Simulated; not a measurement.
**BAs: the band gap up the ladder of functionals**

An exercise on one series of results from a longer session: the logs are not shown, and one member is left open.

Program: an electronic-structure code. PAW datasets, plane waves. Spin-unpolarised throughout. Whether this structure exists isn't addressed.

### The cell

The cell was relaxed beforehand with r2SCAN.

The sheet's in-plane cell has a = 3.366 Å, b = 3.366 Å (γ = 120.0°), and its outermost atoms lie 0.00 Å apart along the normal. Near B stand 3 As at 1.94 Å; near As stand 3 B at 1.94 Å.

Structure file:

```
CELL_PARAMETERS angstrom
3.36571 0.00000 0.00000
-1.68285 2.91479 0.00000
0.00000 0.00000 24.60000
ATOMIC_POSITIONS crystal
B 0.33333 0.66667 0.33333
As 0.66667 0.33333 0.33334
```
The sheet repeats along a and b alone.

Set-up of the first run:

File input.yaml:

```yaml
crystal:
  lattice:
    - [3.3657076161, 0.0, 0.0]
    - [-1.6828538081, 2.9147882972, 0.0]
    - [0.0, 0.0, 24.6]
  atoms:
    - { symbol: B, position: [0.3333333333, 0.6666666667, 0.3333308582] }
    - { symbol: As, position: [0.6666666667, 0.3333333333, 0.3333358084] }
  periodic: [true, true, false]
kpoints:
  mp_grid: { grid: [12, 12, 1] }
  band_path:
    path:
      - [0, 0, 0]
      - [0.5, 0, 0]
      - [0.3333333333333, 0.3333333333333, 0]
      - [0, 0, 0]
    npoints: 10
hamiltonian:
  xc: pbe
scf:
  occupations: { method: fermi_dirac, width: 0.02 }
  n_extra_bands: 4
output:
  forces: true
  stress: true
  eigenvalues: true
```

Started as:

```console
> dft run input.yaml --threads 2 --pin off --max-ram 20275MiB --backend cpu --events-out ev --progress --plain --runs-dir out
```

Among the steps run: Band structure with PBE; Single point with r2SCAN; Single point with HSE06; PBE+SOC at the same geometry; PBE0; LDA; Single point with HSE06+SOC; Single point with LC-ωPBE; Single point with Hartree-Fock.

One of the session's tables, all rows but one given; the rest of the session is left out.

| level | gap (eV) |
| --- | --- |
| PBE | 0.75 |
| r2SCAN | 0.98 |
| HSE06 | 1.15 |
| PBE+SOC | 0.75 |
| PBE0 | 1.74 |
| LDA | 0.74 |
| HSE06+SOC | 1.15 |
| LC-ωPBE | 4.91 |
| Hartree-Fock | ? |

Estimate the missing values for Hartree-Fock.

**Answer.** gap (eV): 5.95. In the column «gap (eV)» it is the highest.

Meshes: PBE 12×12×1, r2SCAN 12×12×1, HSE06 6×6×1, PBE+SOC 12×12×1, PBE0 6×6×1, LDA 12×12×1, HSE06+SOC 6×6×1, LC-ωPBE 6×6×1, Hartree-Fock 6×6×1.

PBE reaches 65 % of the HSE06 value, and r2SCAN 85 %. PBE0 lies 0.58 eV above HSE06, which differs from it by screening the long-range exchange.

Limits of these values: Warnings in the runs' records: structure snapped to symmetry, stress exchange threshold loose, stress scf threshold loose, xc potential rough in thin density.

Cost: 9 timed runs behind this (inputs of 2 atoms) took 3.3 to 31 s of wall time each (median 14 s), on 2 threads of AMD EPYC 7R13 (Zen 3), plus one NVIDIA H100 GPU for 6 of the runs. Among them: LDA single point, 3.3 s on 2 threads; PBE band structure, 4 s on 2 threads; r2SCAN single point, 6.4 s on 2 threads; PBE0 single point, 19 s on one NVIDIA H100 GPU, with 2 threads; LC-wPBE single point, 19 s on one NVIDIA H100 GPU, with 2 threads; HSE06 single point, 31 s on one NVIDIA H100 GPU, with 2 threads. The times give a sense of scale, and aren't a controlled comparison. The hosts were shared, and the program was a development build.
